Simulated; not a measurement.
Theory: DFT PBE, scalar-relativistic, plane waves, PAW. Settings of the last relaxation (9-atom cell): 420 eV, 12×12×2 k points, Gaussian smearing of 0.10 eV, collinear spin.

The zero of energy is the elements' standard structures at the same level; no fitted shifts are applied.

Question: Propose a candidate for a hexagonal metal with formula V2MoS6, with a formation energy near −0.89 eV/atom and a density near 3.3 g/cm³, in a cell of 9 atoms.

Answer: V2MoS6, space group P-6m2 (No. 187). V is surrounded by 6 S at 2.36 Å; Mo has 6 S at 2.41 Å; S on its first site has 3 V at 2.36 Å; S on its second site has 3 V at 2.36 Å; 1 more site not described.

```cif
data_structure
_symmetry_space_group_name_H-M 'P-6m2'
_symmetry_Int_Tables_number 187
_cell_length_a 3.1820
_cell_length_b 3.1820
_cell_length_c 22.4085
_cell_angle_alpha 90.000
_cell_angle_beta 90.000
_cell_angle_gamma 120.000
_cell_volume 196.49
loop_
_atom_site_label
_atom_site_type_symbol
_atom_site_symmetry_multiplicity
_atom_site_Wyckoff_symbol
_atom_site_fract_x
_atom_site_fract_y
_atom_site_fract_z
_atom_site_occupancy
V1 V 2 g 0.00000 0.00000 0.83394 1
Mo1 Mo 1 b 0.00000 0.00000 0.50000 1
S1 S 2 h 0.33333 0.66667 0.90038 1
S2 S 2 h 0.33333 0.66667 0.23247 1
S3 S 2 h 0.33333 0.66667 0.56975 1
```

- Volume per atom: 21.8 Å³
- Density: 3.3 g/cm³
- Energy over the elements: −0.89 eV/atom
- Gap on the 12×12×2 mesh of the 9-atom cell: 0 eV (a metal)
- Net moment per atom: 0.00 μB
- Moment by site: V 0.8, -0.8 μB

The cell was found from a structure generator's guess, not taken from experiment. Other answers may fit too; this one was computed.

Weakly bound directions are ill-defined at this level, which has no dispersion term. No Hubbard U is applied to the 3d shell of V. The reference form of S is held partly by dispersion forces, which this level lacks. The magnetic state reached may not be the lowest. A structure relaxed within its symmetry needn't be a true minimum. Site moments count only spheres around the atoms; the net moment includes the space between them.

Wall times with 9 atoms in the input, where recorded: PBE single point, 59 s; PBE cell relaxation (2 runs), 2.5 to 16 min each. They ran on one thread of Intel Xeon Platinum 8488C (Sapphire Rapids). Launch command: `dft run input.yaml --threads 1 --pin off --max-ram 2560MiB --backend cpu --events-out ev --progress --plain --runs-dir out`. This isn't a like-for-like benchmark. The hosts were shared, so the times are rough. The program was a development build.
